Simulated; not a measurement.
K2PtBr6 in the vacancy-ordered double perovskite structure was relaxed with 4 functionals, cell and atoms free, the symmetry of the start kept (meshes: PBE 4×4×4, r2SCAN 4×4×4, PBEsol 4×4×4, LDA 4×4×4). Calculated for a static, non-magnetic cell.

The LDA result:
```cif
data_structure
_symmetry_space_group_name_H-M 'Fm-3m'
_symmetry_Int_Tables_number 225
_cell_length_a 9.9835
_cell_length_b 9.9835
_cell_length_c 9.9835
_cell_angle_alpha 90.000
_cell_angle_beta 90.000
_cell_angle_gamma 90.000
_cell_volume 995.05
loop_
_atom_site_label
_atom_site_type_symbol
_atom_site_symmetry_multiplicity
_atom_site_Wyckoff_symbol
_atom_site_fract_x
_atom_site_fract_y
_atom_site_fract_z
_atom_site_occupancy
K1 K 8 c 0.25000 0.75000 0.75000 1
Pt1 Pt 4 a 0.00000 0.00000 0.00000 1
Br1 Br 24 e 0.75472 0.00000 0.00000 1
```

The symmetry is Fm-3m (No. 225, cubic); conventional cell a = 9.983 Å, 27.64 Å³ an atom. Around K lie 12 Br at 3.53 Å; around Pt lie 6 Br at 2.45 Å; around Br lie 1 Pt at 2.45 Å and 4 K at 3.53 Å.

(1) Order the functionals by the relaxed volume, smallest first.
A. PBEsol
B. PBE
C. LDA
D. r2SCAN

(2) How does the cell change with PBE?

(3) What lattice does PBEsol give?

(4) Held at the r2SCAN cell, what mean stress do LDA and PBE find, and does its sign point to their own minimum?

## Answers

(1) C (27.64 Å³/atom), A (29.91 Å³/atom), D (31.07 Å³/atom), B (32.80 Å³/atom).

(2) a = 10.569 Å; the volume differs by +18.7 % from LDA's. K has 12 Br at 3.74 Å; Pt has 6 Br at 2.50 Å; Br has 1 Pt at 2.50 Å and 4 K at 3.74 Å.

(3) a = 10.249 Å; the volume differs by +8.2 % from LDA's. Around K lie 12 Br at 3.62 Å; around Pt lie 6 Br at 2.47 Å; around Br lie 1 Pt at 2.47 Å and 4 K at 3.62 Å.

(4) Yes. LDA -2.48 GPa, and its relaxed volume is -11.0 % from r2SCAN's; PBE +1.12 GPa, and its relaxed volume is +5.6 % from r2SCAN's. Compression counts positive, so a positive stress asks for a larger cell.

Wall-clock times with 9 atoms in the input: LDA single point, 14 s; PBE band structure, 31 s; LDA relaxation, 48 s; PBEsol relaxation, 56 s; PBE relaxation, 61 s; r2SCAN relaxation, 2.5 min. They ran on 4 threads of Intel Xeon at 2.5 GHz (Skylake/Cascade Lake). Launch command: `dft run input.yaml --threads 4 --pin off --max-ram 7372MiB --backend cpu --events-out ev --progress --plain --runs-dir out`. This isn't a like-for-like benchmark. The hosts were shared, so the times are rough. The program was a development build.
